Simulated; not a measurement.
Level of theory: DFT PBE, scalar-relativistic, plane waves, PAW. Settings: cutoff 420 eV, Γ-centred meshes spaced at most about 0.3 Å⁻¹, and about 0.25 Å⁻¹ or finer for metals (2π included), Gaussian smearing. No spin polarisation.

Each guess is relaxed in cell and atoms at zero pressure, on a coarse mesh first where it starts far from rest and then on a converged one. The steps can't lower the symmetry of the start, but it can rise. Energies are static (0 K, no zero-point motion).

Two unrelaxed guesses for Nb2SnTe3:

A.

```cif
data_structure
_symmetry_space_group_name_H-M 'P6/mmm'
_symmetry_Int_Tables_number 191
_cell_length_a 4.6019
_cell_length_b 4.6019
_cell_length_c 9.4405
_cell_angle_alpha 90.000
_cell_angle_beta 90.000
_cell_angle_gamma 120.000
_cell_volume 173.14
loop_
_atom_site_label
_atom_site_type_symbol
_atom_site_symmetry_multiplicity
_atom_site_Wyckoff_symbol
_atom_site_fract_x
_atom_site_fract_y
_atom_site_fract_z
_atom_site_occupancy
Nb1 Nb 2 d 0.33333 0.66667 0.50000 1
Sn1 Sn 1 a 0.00000 0.00000 0.00000 1
Te1 Te 2 e 0.00000 0.00000 0.76444 1
Te2 Te 1 b 0.00000 0.00000 0.50000 1
```

B.

```cif
data_structure
_symmetry_space_group_name_H-M 'P6/mmm'
_symmetry_Int_Tables_number 191
_cell_length_a 6.9850
_cell_length_b 6.9850
_cell_length_c 3.8589
_cell_angle_alpha 90.000
_cell_angle_beta 90.000
_cell_angle_gamma 120.000
_cell_volume 163.05
loop_
_atom_site_label
_atom_site_type_symbol
_atom_site_symmetry_multiplicity
_atom_site_Wyckoff_symbol
_atom_site_fract_x
_atom_site_fract_y
_atom_site_fract_z
_atom_site_occupancy
Nb1 Nb 2 c 0.33333 0.66667 0.00000 1
Sn1 Sn 1 a 0.00000 0.00000 0.00000 1
Te1 Te 3 g 0.50000 0.00000 0.50000 1
```

Problem. Where do they end, and which end is lower?

Solution. B ends lower, by 0.58 eV/atom. A: P6/mmm at 28.9 Å³/atom → P6/mmm at 40.0 Å³/atom; B: P6/mmm at 27.2 Å³/atom → P6/mmm at 29.1 Å³/atom. Counting Te atoms around Nb and Sn (those within 1.25 times the shortest such distance or 1.15 times the sum of covalent radii, 1.27 where that leaves under three; the shortest distance is added where it exceeds 1.18 times the sum of covalent radii), the end of A has Nb 3, Sn 2 and the end of B has Nb 6, Sn 12 from 4.2 Å. End of A. Conventional cell: a = 4.856 Å, c = 11.756 Å. Around Nb lie 3 Te at 2.80 Å and 3 Nb at 2.80 Å; Sn is surrounded by 2 Te at 2.64 Å; Te on a site of symmetry 6mm has 1 Sn at 2.64 Å and 1 Te at 3.24 Å; 1 more site not described. End of B. Conventional cell: a = 7.672 Å, c = 3.421 Å. Nb has 6 Te at 2.80 Å and 2 Nb at 3.42 Å; Sn is surrounded by 2 Sn at 3.42 Å; Te has 4 Nb at 2.80 Å.

Ends held by symmetry can be saddle points. Neither end is the lowest form computed: that has space group P-4m2 (No. 115) and lies 232 meV/atom below the better end. Even the lowest of the cells shown lies +0.29 eV/atom against the elements. These runs have no spin–orbit coupling, which can matter for Te. Some candidate types were left out of the draw beforehand, so a known form may be missing.
